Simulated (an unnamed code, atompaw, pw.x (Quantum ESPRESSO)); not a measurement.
From atom to crystal: PAW (atompaw) potential for osmium

```json
{
 "Element": "osmium",
 "Generator": "atompaw 4.2.0.5",
 "Type": "PAW",
 "Functional": "LDA (PW92)",
 "Relativity": "scalar-relativistic",
 "Frozen core": "[Kr] 4d10 4f14",
 "Valence charge": "16",
 "Reference configuration": "5s2 5p6 5d6 6s2 6p0",
 "Partial waves": "5s (bound): rc 1.90 bohr; 6s (bound): rc 2.20 bohr; 5p (bound): rc 1.85 bohr; 6p (bound, empty): rc 1.90 bohr; 5d (bound): rc 2.20 bohr; 5d channel at 0.05 Ry: rc 2.20 bohr",
 "Local potential": "troulliermartins scheme with l = 3 at -0.5 Ry, radius 2.15 bohr",
 "Core correction": "smooth core density matched at 1.75 bohr",
 "Augmentation charge": "sinc compensation charge, radius 1.75 bohr; PAW radius 2.20 bohr; waves and projectors: custom polynom2 7 10 vanderbiltortho"
}
```

Atomic tests: cutoffs needed: 21 Ry and 60 Ry (the cutoffs (Ry, on a coarse ladder) from which the occupation-weighted sum of valence levels, in a spherical-Bessel basis at the reference potential, stays within 10 and 1 mRy of its value at 400 Ry); ghost test: no extra level below or beside the all-electron valence levels (s, p, d, f tested) (spherical-Bessel basis up to 400 Ry, 20 bohr box); lowest eigenvalue of the overlap operator: 0.44 (s channel).

Crystal test: diamond Os in pw.x 7.5, no spin, 8³ k-points, Fermi–Dirac smearing 0.01 Ry, cutoffs 75/750 Ry. The reference is all-electron LAPW (unnamed code) with the same functional, mesh and smearing; V0 and B0 come from Birch–Murnaghan fits to the pressures at five volumes. Errors are pseudo minus all-electron; Δ is the rms difference of the E(V) curves that follow from these fits, minima aligned, over ±6 % about the mean V0. Mesh and smearing are coarse, so the numbers serve the comparison and aren't converged zero-temperature values; the lattice is a test structure that the element need not adopt.

All-electron: a0 = 5.473 Å (V0 = 20.50 Å³/atom), B0 = 231.9 GPa.

**Question.** How far does the potential miss the all-electron equation of state?

**Answer.** mean pressure error (GPa): +0.46; a0 (Å): 5.477; a0 error (%): +0.06; B0 error (%): +0.6; Δ (meV/atom): 2.0.

```tsv
V (Å³/atom)	P all-electron (GPa)	P pseudo (GPa)
19.476	13.32	13.96
19.988	6.18	6.72
20.501	-0.04	0.41
21.014	-5.45	-5.09
21.526	-10.16	-9.85
```

**Question.** At the middle volume, how do free energy and pressure move when the wave cutoff is lowered (ecutrho held at 750 Ry)?

**Answer.**

```csv
cutoff (Ry),shift of F (meV/atom),shift of P (GPa)
34,+11.5,+0.01
45,+9.3,-0.02
60,+2.2,-0.04
```

Input at the middle volume:

```
&control
  calculation='scf', prefix='x', pseudo_dir='./', outdir='./tmp', tstress=.true., disk_io='low'
/
&system
  ibrav=0, nat=2, ntyp=1, ecutwfc=75, ecutrho=750, nbnd=26,
  occupations='smearing', smearing='fd', degauss=0.01
/
&electrons
  conv_thr=1e-09, mixing_beta=0.4, electron_maxstep=70
/
ATOMIC_SPECIES
Os 1.0 Os.UPF
CELL_PARAMETERS angstrom
  0.00000000 2.73689634 2.73689634
  2.73689634 0.00000000 2.73689634
  2.73689634 2.73689634 0.00000000
ATOMIC_POSITIONS crystal
Os 0.0000 0.0000 0.0000
Os 0.2500 0.2500 0.2500
K_POINTS automatic
8 8 8 0 0 0
```

```bash
pw.x < Os.scf.in > Os.scf.out
```

Lines of the output:

```
Message from routine setup:
     using ibrav=0 with symmetry is DISCOURAGED, use correct ibrav instead
     lattice parameter (alat)  =       7.3143  a.u.
     unit-cell volume          =     276.6952 (a.u.)^3
     number of electrons       =        32.00
     number of Kohn-Sham states=           26
     kinetic-energy cutoff     =      75.0000  Ry
     charge density cutoff     =     750.0000  Ry
     scf convergence threshold =      1.0E-09
     Exchange-correlation= SLA PW NOGX NOGC
     number of k points=    29  Fermi-Dirac smearing, width (Ry)=  0.0100
     iteration #  1     ecut=    75.00 Ry     beta= 0.40
     total energy              =   -1627.54810943 Ry
     estimated scf accuracy    <       0.04833376 Ry
     iteration #  2     ecut=    75.00 Ry     beta= 0.40
     total energy              =   -1627.54333045 Ry
     estimated scf accuracy    <       0.01309287 Ry
     iteration #  3     ecut=    75.00 Ry     beta= 0.40
     total energy              =   -1627.54439812 Ry
     estimated scf accuracy    <       0.00013150 Ry
     iteration #  4     ecut=    75.00 Ry     beta= 0.40
     total energy              =   -1627.54442602 Ry
     estimated scf accuracy    <       0.00001215 Ry
     iteration #  5     ecut=    75.00 Ry     beta= 0.40
     total energy              =   -1627.54442765 Ry
     estimated scf accuracy    <       0.00000163 Ry
     iteration #  6     ecut=    75.00 Ry     beta= 0.40
     total energy              =   -1627.54442765 Ry
     estimated scf accuracy    <       0.00000022 Ry
     iteration #  7     ecut=    75.00 Ry     beta= 0.40
     total energy              =   -1627.54442770 Ry
     estimated scf accuracy    <       0.00000002 Ry
     iteration #  8     ecut=    75.00 Ry     beta= 0.40
     the Fermi energy is    15.3692 ev
!    total energy              =   -1627.54442770 Ry
     estimated scf accuracy    <          6.2E-10 Ry
     smearing contrib. (-TS)   =      -0.00727968 Ry
     convergence has been achieved in   8 iterations
          total   stress  (Ry/bohr**3)                   (kbar)     P=        4.08
```

The run at the middle volume (29 k-points, 8 iterations) took about 34 s on one core of a shared host (AMD EPYC 9R45 96-Core Processor, 96 threads, 376 GiB, load 66).
